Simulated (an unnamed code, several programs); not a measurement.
Si (4H polytype), relaxed with r2SCAN in the unnamed code (plane waves, PAW): it is hexagonal, P6_3/mmc (No. 194); a = 3.840 Å, c = 12.624 Å in the conventional setting, 20.15 Å³ an atom. Around Si lie 4 Si at 2.35 Å; around Si lie 4 Si at 2.35–2.38 Å. The cell was then scaled with its shape and fractional coordinates held, which makes it stiffer than a relaxed compression. Simulation only: spin-unpolarised, and no claim that this is the phase found in nature.

```tsv
V (Å³/atom)	E (meV/atom)
18.943	24.83
20.152	0.00
20.757	5.05
21.362	19.54
```

(1) Pass a cubic E = c₀ + c₁u + c₂u² + c₃u³, with u = V − 20.303 Å³, through these points.

(2) Where is the minimum, and what bulk modulus follows?

(3) Predict the energy and the pressure at the withheld volume, 19.548 Å³.

Results:

(1) c₀ = 0.29, c₁ = +4.124, c₂ = 14.600, c₃ = -1.2517 (meV and Å³).

(2) dE/du = 0 at u = -0.139, so V₀ = 20.16 Å³. B = V₀ d²E/dV² = 20.16 × (2c₂ + 6c₃u) = 20.16 × 30.242 = 610 meV/Å³, and 1 meV/Å³ is 0.16022 GPa: 98 GPa. A third-order Birch-Murnaghan fit to all five points gives 20.16 Å³ and 97 GPa.

(3) With u = -0.755: E ≈ 6.04 meV and P = −dE/dV ≈ +3.21 GPa. The run gives 5.97 meV and, from its stress, +3.20 GPa.

Time and hardware: 5 of the runs behind this (r2SCAN single point; inputs of 8 atoms) needed 4.2 to 4.8 s of wall time each (median 4.5 s), on 2 threads of Arm Neoverse V1. Launch command: `dft run input.yaml --threads 2 --pin off --max-ram 3686MiB --backend cpu --events-out ev --progress --plain --runs-dir out`. The hosts were shared, and the unnamed code was a development build.
